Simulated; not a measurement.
# How the smearing shapes the phonons of Os-Re-Os stack of (111) layers

Wanted: frequencies of Os-Re-Os stack of (111) layers solved wavevector by wavevector at several smearings. The first relaxation steps of the session are not shown, so no cell shown is the starting entry, unless a step says so.

Main program and level: unnamed code; DFT PBE, scalar-relativistic, plane waves, PAW.

## (1) The cell after earlier relaxation steps

The cell holds 3 atoms: 2 Os and 1 Re. Its edges and angles: a = 2.703 Å, b = 2.703 Å, c = 32.781 Å, α = 90.0°, β = 90.0°, γ = 120.0°. Vacuum lies along c.

## (2) Tight relaxation

Residual forces and stress shift phonon frequencies, so the cell is relaxed again, with tight thresholds and the mesh and smearing of this input. Earlier relaxation steps are not shown.

File input.yaml:

```yaml
crystal:
  lattice:
    - [2.7031835741, -2.8378e-06, 0.0]
    - [-1.3515893294, 2.3410270651, 0.0]
    - [0.0, 0.0, 32.7808944788]
  atoms:
    - { symbol: Os, position: [0.0, 0.0, 0.1699939403] }
    - { symbol: Re, position: [0.3333333333, 0.6666666667, 0.2362725338] }
    - { symbol: Os, position: [0.6666666667, 0.3333333333, 0.3025511273] }
  periodic: [true, true, false]
kpoints:
  mp_grid: { grid: [12, 12, 1] }
hamiltonian:
  xc: pbe
scf:
  occupations: { method: methfessel_paxton, width: 0.2 }
output:
  forces: true
  stress: true
  eigenvalues: true
relax:
  adjacent_minimum: "off"
  f_tol: 0.001
  max_steps: 60
  cell: { stress_2d_tol: 0.002 }
```

The run is started by

```sh
$ dft run input.yaml --threads 4 --pin off --max-ram 8192MiB --backend cpu --events-out ev --progress --plain --runs-dir out
```

Numbers of over 12 decimals in the logs are rounded to 6 here.

The log of the run:

```text
[the first part of the log is left out]
  E_vxc        = -869.564684  (∫ρ·V_xc dr)
  E_paw        = -26682.469096  (= ΣΔE_a)
  E_vpaw       = -562.352080  (= ΣTr[D̂ρ^β])
  E_aug_tail   = -0.000242  (compensation charges beyond the density's cutoff)
  E_ewald      = 90310.223130
  E_smearing   = -0.009137  (= −TS)
  E_closure    = -0.000000  (closes the sum)
  Σ components = -33635.046143   (vs F -33635.046143, Δ=0.00e0)
--- Forces (eV/Å), atoms counted from 1 ---
  atom   1  Os    -0.00000000     0.00000000     0.00004702
  atom   2  Re     0.00000000    -0.00000000     0.00000000
  atom   3  Os     0.00000000    -0.00000000    -0.00004702
  max |Σ_I F_I| component: 1.73e-18 eV/Å
--- 2D stress c σ (N/m, compression-positive) ---
       -0.001054       0.000000       0.000000
        0.000000      -0.001054      -0.000000
        0.000000      -0.000000      -0.000000
  P = ½ c Tr σ = -0.0011 N/m
--- Band table (eV; the first three rows and the last of 19) ---
  k-point 0: bands = ["-91.1590", "-91.1587", "-85.4669", "-50.6752", "-50.6120", "-50.1781", "-50.1781", "-50.1772", "-50.1772", "-47.4081", "-46.8035", "-46.8035", "-14.9163", "-12.9849", "-12.4779", "-8.0695", "-7.7646", "-7.6128", "-7.6128", "-7.2947", "-7.2947", "-7.1957", "-7.1957", "-6.0801", "-4.7210", "-4.4610", "-4.4610", "-4.3072", "-4.3072"]
  k-point 1: bands = ["-91.1545", "-91.1542", "-85.4604", "-50.6640", "-50.6053", "-50.2364", "-50.2356", "-50.1918", "-50.1907", "-47.3998", "-46.8801", "-46.8213", "-14.6228", "-12.6931", "-12.1785", "-8.3629", "-7.9048", "-7.8439", "-7.3727", "-7.3065", "-7.2142", "-7.1073", "-6.9463", "-6.4742", "-5.3261", "-4.7678", "-4.6283", "-4.1448", "-3.7299"]
  k-point 2: bands = ["-91.1421", "-91.1418", "-85.4425", "-50.6341", "-50.5873", "-50.3949", "-50.3913", "-50.2291", "-50.2276", "-47.3776", "-47.0857", "-46.8696", "-13.8277", "-11.9509", "-11.4051", "-8.9960", "-8.5713", "-8.1372", "-7.5552", "-7.3155", "-6.8092", "-6.8077", "-6.5737", "-6.2242", "-6.0271", "-5.0765", "-4.6973", "-4.0330", "-2.8146"]
  k-point 18: bands = ["-91.0826", "-91.0826", "-85.3564", "-50.7799", "-50.7607", "-50.7602", "-50.7602", "-50.4913", "-50.4913", "-47.5638", "-47.5638", "-47.2759", "-10.3142", "-10.3142", "-10.2350", "-9.1953", "-9.1953", "-8.0757", "-7.5598", "-7.5356", "-7.5356", "-7.5253", "-5.0918", "-5.0918", "-3.5295", "-3.5295", "-2.2870", "1.8618", "1.8618"]
--- Relaxed structure (4 steps of the walk, 4 accepted, 1 SCFs on fresh bases) ---
  F+E_penalty+E_count = -33635.04614289 eV   max|allowed force component| = 4.702e-5 eV/Å   (the final SCF, on the basis selected at the relaxed cell)
  cell:  # Å, volume = 207.4258 Å³
    - [2.703060, -2.837695327024442e-6, 0]
    - [-1.351528, 2.340920, 0]
    - [0, 0, 32.7808944788]
  atoms:
    - { symbol: Os, position: [0, 0, 0.169987] }
    - { symbol: Re, position: [0.333333, 0.666667, 0.236273] }
    - { symbol: Os, position: [0.666667, 0.333333, 0.302558] }
```

The job ended after 4.3 s (4 threads of AMD EPYC 9R45, shared host; peak memory 0.65 GiB).

Little changed from the start: no atom moved by 0.005 Å and no cell edge by 0.1 %.

This step gave:

```
metallic on mesh  : yes
gap on the k-mesh : 0 eV
```

## (3) Phonons along a line: Fermi–Dirac smearing of 0.1 eV

Each wavevector is solved by itself, so no interpolation smooths a dip of the branch.

File input.yaml:

```yaml
crystal:
  lattice:
    - [2.7030601591, -2.8377e-06, 0.0]
    - [-1.351527622, 2.3409201846, 0.0]
    - [0.0, 0.0, 32.7808944788]
  atoms:
    - { symbol: Os, position: [0.0, 0.0, 0.1699865834] }
    - { symbol: Re, position: [0.3333333333, 0.6666666667, 0.2362725338] }
    - { symbol: Os, position: [0.6666666667, 0.3333333333, 0.3025584842] }
  periodic: [true, true, false]
kpoints:
  mp_grid: { grid: [18, 18, 1] }
hamiltonian:
  xc: pbe
scf:
  occupations: { method: fermi_dirac, width: 0.1 }
output:
  eigenvalues: true
phonons:
  method: dfpt
  qpoints:
    - [0, 0, 0]
    - [0.166666667, 0.0, 0.0]
    - [0.333333333, 0.0, 0.0]
    - [0.5, 0.0, 0.0]
```

The log of the run:

```text
Warning: crystal.symmetry: narrowed to the stabiliser of the run's FFT grids — unitary ops 12 → 6. A phonons.method: dfpt run fills in the rows of the dynamical matrix that it does not solve by its symmetry operations, which is exact only for operations that map its FFT grids onto themselves: filled in by any other, the frequencies could depend on the order in which like atoms are typed, or, by more than the grids' own error, on where the crystal sits among the grids' points. Excluded: 6 operations. The run can therefore solve more perturbations, solve them on more k-points, or both, and cost more. [rest of the remark cut]
The run solves and reports these wavevectors of phonons.qpoints, in the list's order, at another value: [0.166666667, 0.0, 0.0] as [0.166667, 0.0, 0.0], [0.333333333, 0.0, 0.0] as [0.333333, 0.0, 0.0].
[...]
Crystal: 3 atoms, lattice volume = 207.426 Å³
Basis set: ecut = 420 eV, 4123 PW (Γ), exchange–correlation on 40×40×450 points (8 copies of the dense FFT grid, shifted against one another)
Bands: 29, of which v1, the nominal top of the filled ones, is band 24 counted from 1 (23 counted from 0)
Symmetry: 12 space group operations
k-points: 37 of 324 (irreducible under 6 space group operations, time reversal used)
[...]
SCF iter   1: F=—  HF=-33635.101455 eV  |F-HF|=—  |Δ(HF+E_count)|=         —  Δρ=5.11e-3  dr2=2.88e-1  ethr=1.77e-3  ⟨swp⟩=14.3  Hψ=18689  notcnv=0  defer=29
automatic band count: the SCF goes on with 34 bands, as 29 were too few: they end inside the smearing window of the response
[...]
SCF iter   2: F=—  HF=-33635.092942 eV  |F-HF|=—  |Δ(HF+E_count)|=   8.51e-3  Δρ=2.38e-3  dr2=6.63e-2  ethr=6.13e-4  ⟨swp⟩=3.9  Hψ=2987  notcnv=0  defer=76
[...]
SCF iter  10: F=-33635.087197 eV  HF=-33635.087197 eV  |F-HF|=8.73e-11  |Δ(HF+E_count)|=  4.95e-10  Δρ=2.05e-8  dr2=7.60e-13  ethr=1.00e-12  ⟨swp⟩=26.3  Hψ=11096  notcnv=0
SCF 1 converged in 10 iterations: F = -33635.087197 eV  dr2 = 7.60e-13
[...]
NSCF: frozen V_eff on 37 k-points
WARN: eigensolver did not converge (k=24): 1 band(s) unlocked after 3 eigensolves, warm-restarted (20 sweeps on the last) at ethr=1.98e-12 eV (storage-precision floor; scheduled 1.00e-12 eV) (lowest unlocked band 33, counted from 0; max residual 7.17e-6 eV among the unlocked bands, 7.17e-6 eV over every band; other slots of this pass that fall short are told together in one closing line; warning suppressed until the next SCF loop or pass starts)
[...]
DFPT response loops at q = (0, 0, 0) (fractional): preconditioner auto → none (partly filled bands, converged f_vac=0.738); β = 0.50; Broyden in place of MSR1
[...]
SCF converged after 10 iterations
Free energy (F): -33635.087197 eV
[...]
Internal energy: -33634.992803 eV  (E = F + TS)
E sigma→0 (E₀):  -33635.040000 eV
Entropy (-TS):   -0.094394 eV (-31.465 meV/atom)
Fermi energy:    -5.161474 eV
[...]
--- Band table (eV; the first three rows and the last of 37) ---
  k-point 0: bands = [... 20 lower, -7.2716, -7.1785, -7.1785, -6.0603, -4.6999, -4.4376, -4.4376, -4.2881, ... 6 higher]
  k-point 1: bands = [... 20 lower, -7.2082, -7.1864, -7.0672, -6.2597, -5.0289, -4.6170, -4.5430, -4.1773, ... 6 higher]
  k-point 2: bands = [... 20 lower, -7.1646, -6.9463, -6.7383, -6.6553, -5.5822, -4.8721, -4.6542, -4.0846, ... 6 higher]
  k-point 36: bands = [... 20 lower, -7.5171, -7.5067, -5.0693, -5.0693, -3.5093, -3.5093, -2.2619, 1.8826, ... 6 higher]
  ° read free of the cell's end (the report's vacuum.weakly_bound_levels)
--- Phonons (Γ-DFPT): 6 representative perturbations + reference (Σ response iterations 31) ---
  ASR residual: 1.288e-3 → 0.000e0 eV/Å²; symmetrization residual: 1.264e-4 eV/Å²
  The last average, over the group as it would stand without the narrowing to the FFT grids, took up to 5.302e-6 eV/Å² of the zone centre's force constants
  ASR residual per site (eV/Å²): 8.69e-4 1.29e-3 8.56e-4
  Γ frequencies (cm⁻¹): 0.00 0.00 0.00 80.90 80.90 123.99 123.99 145.93 193.11
  non-analytic LO–TO correction: not included (Born effective charges unavailable; polar crystals: no LO–TO splitting at Γ)
--- Phonons (arbitrary-q DFPT): 4 explicit q-points ---
  q = [0, 0, 0] (of the zone-centre solve; hermiticity 8.62e-6, symmetrization 3.69e-6, taken by the last average 3.09e-7): -0.00 0.00 0.00 80.90 80.90 123.99 123.99 145.93 193.11
  q = [0.166667, 0, 0] (6 solved perturbations in 1485 linear systems a pass and spin channel, the states on 324 of 324 k-point pairs; hermiticity 4.56e-6, symmetrization 7.48e-10, taken by the last average 5.14e-7): 49.13 73.15 99.19 113.74 121.24 128.03 134.50 160.08 187.26
[...]
sum rule: each row above includes the acoustic sum rule's correction from the zone centre's row sums; it moved no ω² by more than (1.37 cm⁻¹)²
```

It took 5 min on 4 threads; peak memory 4 GiB.

Each wavevector solved by linear response. Frequency against |q| along the line; 7 of 9 lines:

```csv
|q| along the line (Å⁻¹),mode 1 (cm⁻¹),mode 2 (cm⁻¹),mode 3 (cm⁻¹),mode 4 (cm⁻¹),mode 5 (cm⁻¹),mode 6 (cm⁻¹),mode 7 (cm⁻¹)
0.000,0,0,0,80.9,80.9,124,124
0.447,49.1,73.2,99.2,114,121,128,134
0.895,97.6,107,115,129,130,156,161
1.342,92.5,109,110,114,126,138,149
```

## (4) Phonons along a line: Fermi–Dirac smearing of 0.25 eV

Each wavevector is solved by itself, so no interpolation smooths a dip of the branch.

Edit input.yaml of step 3 so:

```diff
@@ -15,3 +15,3 @@
 scf:
-  occupations: { method: fermi_dirac, width: 0.1 }
+  occupations: { method: fermi_dirac, width: 0.25 }
 output:
```

Wider smearing eases the sum over k-points of a metal but moves the result away from its zero-temperature value.

The log of the run:

```text
[...]
band count auto-derived: 32 (N_el = 47.0; filled up to band 24; 29 by the electrons, moments and atoms)
[...]
Crystal: 3 atoms, lattice volume = 207.426 Å³
Basis set: ecut = 420 eV, 4123 PW (Γ), exchange–correlation on 40×40×450 points (8 copies of the dense FFT grid, shifted against one another)
Bands: 32, of which v1, the nominal top of the filled ones, is band 24 counted from 1 (23 counted from 0)
Symmetry: 12 space group operations
k-points: 37 of 324 (irreducible under 6 space group operations, time reversal used)
[...]
SCF iter   1: F=—  HF=-33635.354857 eV  |F-HF|=—  |Δ(HF+E_count)|=         —  Δρ=5.33e-3  dr2=3.74e-1  ethr=1.77e-3  ⟨swp⟩=13.0  Hψ=8918  notcnv=0
[...]
SCF iter  10: F=-33635.337450 eV  HF=-33635.337450 eV  |F-HF|=4.37e-11  |Δ(HF+E_count)|=   2.72e-9  Δρ=2.72e-8  dr2=1.22e-12  ethr=1.00e-12  ⟨swp⟩=18.6  Hψ=10091  notcnv=0
SCF 1 converged in 10 iterations: F = -33635.337450 eV  dr2 = 1.22e-12
[...]
SCF converged after 10 iterations
Free energy (F): -33635.337450 eV
[...]
Internal energy: -33634.748055 eV  (E = F + TS)
E sigma→0 (E₀):  -33635.042753 eV
Entropy (-TS):   -0.589395 eV (-196.465 meV/atom)
Fermi energy:    -5.125692 eV
[...]
--- Band table (eV; the first three rows and the last of 37) ---
  k-point 0: bands = [... 20 lower, -7.2717, -7.1878, -7.1878, -6.0825, -4.7203, -4.4461, -4.4461, -4.3177, ... 4 higher]
  k-point 1: bands = [... 20 lower, -7.2173, -7.1866, -7.0764, -6.2836, -5.0488, -4.6318, -4.5529, -4.2002, ... 4 higher]
  k-point 2: bands = [... 20 lower, -7.1743, -6.9465, -6.7475, -6.6823, -5.6005, -4.8877, -4.6629, -4.1051, ... 4 higher]
  k-point 36: bands = [... 20 lower, -7.5325, -7.5257, -5.0750, -5.0750, -3.5295, -3.5295, -2.2578, 1.8666, ... 4 higher]
[...]
ASR residual: 2.176e-3 → 0.000e0 eV/Å²; symmetrization residual: 1.435e-4 eV/Å²
[...]
ASR residual per site (eV/Å²): 1.49e-3 2.18e-3 1.48e-3
  Γ frequencies (cm⁻¹): 0.00 0.00 0.00 77.58 77.58 111.54 111.54 144.63 188.47
[...]
--- Phonons (arbitrary-q DFPT): 4 explicit q-points ---
[...]
```

The job ended after 5.4 min (4 threads; peak memory 3.9 GiB).

Each wavevector solved by linear response. The frequency by |q| along the line; 7 of 9 lines:

```csv
|q| along the line (Å⁻¹),mode 1 (cm⁻¹),mode 2 (cm⁻¹),mode 3 (cm⁻¹),mode 4 (cm⁻¹),mode 5 (cm⁻¹),mode 6 (cm⁻¹),mode 7 (cm⁻¹)
0.000,0,0,0,77.6,77.6,112,112
0.447,47.9,71.5,98.1,113,116,127,133
0.895,94.5,106,115,128,130,158,163
1.342,95.4,110,113,122,122,144,151
```

Against step 3 (now smearing width 0.25 eV), the free energy moves by -83.4 meV an atom.

[end of part 1 of 2]

[Logs are printed without paths, hosts, clocks, repeated set-up lines and the standing remarks that a program may print on its own settings, such as how far it seeks lower states.]

[Hosts, paths, dates, database ids (printed as entryN), source tags and the programs' standing remarks are cut or masked in the printed files.]
